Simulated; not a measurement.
Input

```yaml
crystal:
  lattice:
    - [0.0, 3.8582238487, 3.8582238487]
    - [3.8582238487, 0.0, 3.8582238487]
    - [3.8582238487, 3.8582238487, 0.0]
  atoms:
    - { symbol: Cs, position: [0.0, 0.0, 0.0] }
hamiltonian:
  xc: pbesol
  pseudopotentials:
    kind: paw
    paw:
      Cs: "pseudopotentials/Cs.paw"
basis:
  ecutwfc: 420
  fft_grid_basis: typed
kpoints:
  mp_grid: { grid: [8, 8, 8], shift: [0, 0, 0] }
magnetization:
  spin_polarized: false
scf:
  occupations: { method: fermi_dirac, width: 0.1 }
  lower_state_search: "off"
output:
  stress: true
```

Terminal output

```
Warning: the record states the generating functional pbe (its physics header spells it `PBE`), which answers neither for hamiltonian.xc's functional nor for the pbesol family's — results may be inconsistent (PPs are generated against a specific XC)
Engine: dft, x86_64-unknown-linux-gnu
Pseudopotentials: kind: paw
Pseudopotential: Cs, paw, valence charge 9, recommended cutoff 420 eV (normal) 
Functional definition: PBEsol
  exchange = pbesol_x
  correlation = pbesol_c
Crystal: 1 atoms, lattice volume = 114.866 Å³
Basis set: ecut = 420 eV, 2229 PW (Γ)
Bands: 9, of which v1, the nominal top of the filled ones, is band 5 counted from 1 (4 counted from 0)
Symmetry: 48 space group operations
Space group: Fm-3m (ITA 225), of the structure as read, at distance tolerance 4.9e-5 Å
k-points: 29 of 512
Non-local potential: Cs, projectors of the file, l = 0: 3, l = 1: 2, l = 2: 2, l = 3: 2
PAW form: soft (Blöchl's): semilocal exchange-correlation on the pseudo side does not see the compensation charge
PAW frozen core: Cs, regenerated for the run's functional, and the local potential with it (the file was generated under x = pbe(κ = 0.804, μ = 0.2195149727645171), c = pbe(β = 0.06672455060314922))
PAW one-centre angular grid: Cs, 194 points (default); XC on 64 Gauss nodes
Initial density: superposition of atomic densities (neutral atoms: chi_scale 0, normalization atom), corrected by the library's trained network
Initial wavefunctions: pseudopotential atomic-orbital guess
Functional: x = pbesol(κ = 0.804, μ = 0.12345679012345678), c = pbesol(β = 0.046)
SCF iter   1: F=—  HF=-5585.811794 eV  |F-HF|=—  |Δ(HF+E_count)|=         —  Δρ=4.30e-4  dr2=1.08e-4  ethr=1.77e-3  ⟨swp⟩=6.1  Hψ=2123  notcnv=0
SCF iter   2: F=—  HF=-5585.812170 eV  |F-HF|=—  |Δ(HF+E_count)|=   3.76e-4  Δρ=2.73e-4  dr2=4.22e-5  ethr=1.20e-6  ⟨swp⟩=2.5  Hψ=655  notcnv=0
SCF iter   3: F=—  HF=-5585.812263 eV  |F-HF|=—  |Δ(HF+E_count)|=   9.22e-5  Δρ=5.55e-5  dr2=3.40e-6  ethr=4.69e-7  ⟨swp⟩=2.0  Hψ=396  notcnv=0
SCF iter   4: F=—  HF=-5585.812263 eV  |F-HF|=—  |Δ(HF+E_count)|=   6.62e-8  Δρ=2.08e-5  dr2=9.46e-7  ethr=3.78e-8  ⟨swp⟩=3.0  Hψ=382  notcnv=0
iter 5 did not close the SCF: its close was put off for the readings that it lacked (scf_convergence_deferred on its scf_iter line)
SCF iter   5: F=-5585.812264 eV  HF=-5585.812263 eV  |F-HF|=4.91e-8  |Δ(HF+E_count)|=   8.45e-7  Δρ=5.89e-6  dr2=9.65e-8  ethr=1.05e-8  ⟨swp⟩=2.3  Hψ=393  notcnv=0
SCF iter   6: F=-5585.812264 eV  HF=-5585.812264 eV  |F-HF|=9.08e-10  |Δ(HF+E_count)|=   5.20e-8  Δρ=2.39e-6  dr2=1.01e-8  ethr=1.07e-9  ⟨swp⟩=2.6  Hψ=910  notcnv=0
SCF 1 converged in 6 iterations: F = -5585.812264 eV  dr2 = 1.01e-8
SCF converged after 6 iterations
Free energy (F): -5585.812264 eV
Harris-Foulkes:  -5585.812264 eV  (|F-HF|=9.08e-10)
Internal energy: -5585.769419 eV  (E = F + TS)
E sigma→0 (E₀):  -5585.790841 eV
Entropy (-TS):   -0.042845 eV (-42.845 meV/atom)
Fermi energy:    2.136577 eV
--- Per-component energies (eV) ---
  E_band       = -92.584047
  E_kinetic    = 140.880802
  E_local      = -394.799786  (includes V_loc(G=0)·N_el)
  E_nonlocal   = 31.274187
  E_hartree    = 138.036458
  E_xc         = -171.223986
  E_vxc        = -124.168919  (∫ρ·V_xc dr)
  E_paw        = -4983.571327  (= ΣΔE_a)
  E_vpaw       = -21.841520  (= ΣTr[D̂ρ^β])
  E_aug_tail   = -0.000001  (compensation charges beyond the density's cutoff)
  E_ewald      = -346.509927
  E_core_change = 0.144160  (= ΣΔE_core)
  E_smearing   = -0.042845  (= −TS)
  E_closure    = -0.000000  (closes the sum)
  Σ components = -5585.812264   (vs F -5585.812264, Δ=0.00e0)
--- Stress (GPa, compression-positive) ---
       -0.093369      -0.000000       0.000000
       -0.000000      -0.093369       0.000000
        0.000000      -0.000000      -0.093369
  P = ⅓ Tr σ = -0.0934 GPa (-0.934 kbar)
```

Launched by

```sh
dft run input.yaml --threads 2 --pin off --max-ram 5120MiB --backend cpu --events-out ev --progress --plain --runs-dir out
```

On 2 threads of Intel(R) Xeon(R) 6975P-C (Granite Rapids) (shared host) this took about 0.77 s of wall time and 1.3 s of CPU time.
